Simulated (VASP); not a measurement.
# BN: change of the density on joining parts

BN, Fmm2 (no. 42), 2 atoms in the cell. LDA, change of the density when parts are joined; PAW potentials N, B (LDA set).

Parts: the N atoms and the rest.

## Input

INCAR.step1:
```
PREC     = Accurate       # precision mode
ENCUT    = 700            # plane-wave cutoff, eV
EDIFF    = 1E-6           # SCF threshold, eV
ISMEAR   = 0              # smearing method
SIGMA    = 0.02           # smearing width, eV
LASPH    = True           # aspherical terms in the spheres
LREAL    = False          # projectors in reciprocal space
ALGO     = Normal         # electronic algorithm
NELM     = 120            # most SCF steps
LWAVE    = False          # write WAVECAR
LCHARG   = True           # write CHGCAR
NBANDS   = 11             # bands
KPAR     = 2            
GGA      = CA             # functional
```

INCAR.step2, as INCAR.step1 but for:
```
- SIGMA = 0.02
- NBANDS = 11
+ SIGMA = 0.05
```

KPOINTS:
```
Automatic mesh
0
Gamma
  13 13 13
  0 0 0
```

POSCAR.step1:
```
BN
1.0
    0.0000000000      3.4953158300      2.1660912400
    1.2516321000      0.0000000000      2.1660912400
    1.2516321000      3.4953158300      0.0000000000
N B
1 1
Direct
    0.6666513400      0.6666513400      0.3333486600
    0.0000486500      0.0000486500      0.9999513500
```

POSCAR.step2:
```
N
1.0
    0.0000000000      3.4953158300      2.1660912400
    1.2516321000      0.0000000000      2.1660912400
    1.2516321000      3.4953158300      0.0000000000
N
1
Direct
    0.6666513400      0.6666513400      0.3333486600
```

POSCAR.step3:
```
B
1.0
    0.0000000000      3.4953158300      2.1660912400
    1.2516321000      0.0000000000      2.1660912400
    1.2516321000      3.4953158300      0.0000000000
B
1
Direct
    0.0000486500      0.0000486500      0.9999513500
```

Commands (each step's output is kept before the next begins):
```
cat potpaw_LDA.64/N/POTCAR potpaw_LDA.64/B/POTCAR > POTCAR
cp INCAR.step1 INCAR
cp POSCAR.step1 POSCAR
mpirun -np 2 vasp_std > vasp.out
cat potpaw_LDA.64/N/POTCAR > POTCAR
rm WAVECAR CHGCAR CHG
cp INCAR.step2 INCAR
cp POSCAR.step2 POSCAR
mpirun -np 2 vasp_std > vasp.out
cat potpaw_LDA.64/B/POTCAR > POTCAR
rm WAVECAR CHGCAR CHG
cp POSCAR.step3 POSCAR
mpirun -np 2 vasp_std > vasp.out
```

## Result

- Electrons moved (per cell): 0.600
- Energy of the whole less its parts (eV per cell): -12.352

Change of the density midway between the nearest atoms of each pair of elements:

| Atoms | Distance (Å) | Change (e/Å³) |
|---|---|---|
| N-B | 1.44 | +0.5787 |
| N-N | 2.50 | -0.0826 |
| B-B | 2.50 | -0.0011 |

Electrons gained in each nearest-atom cell:

| Atom | Electrons |
|---|---|
| N1 | +0.162 |
| B2 | -0.162 |

Limits: the parts are computed at the places that they have in the crystal, without relaxing.

VASP 6.6.1 took 48 s on 2 cores (AMD EPYC 9R45 (Zen 5)), a shared host.
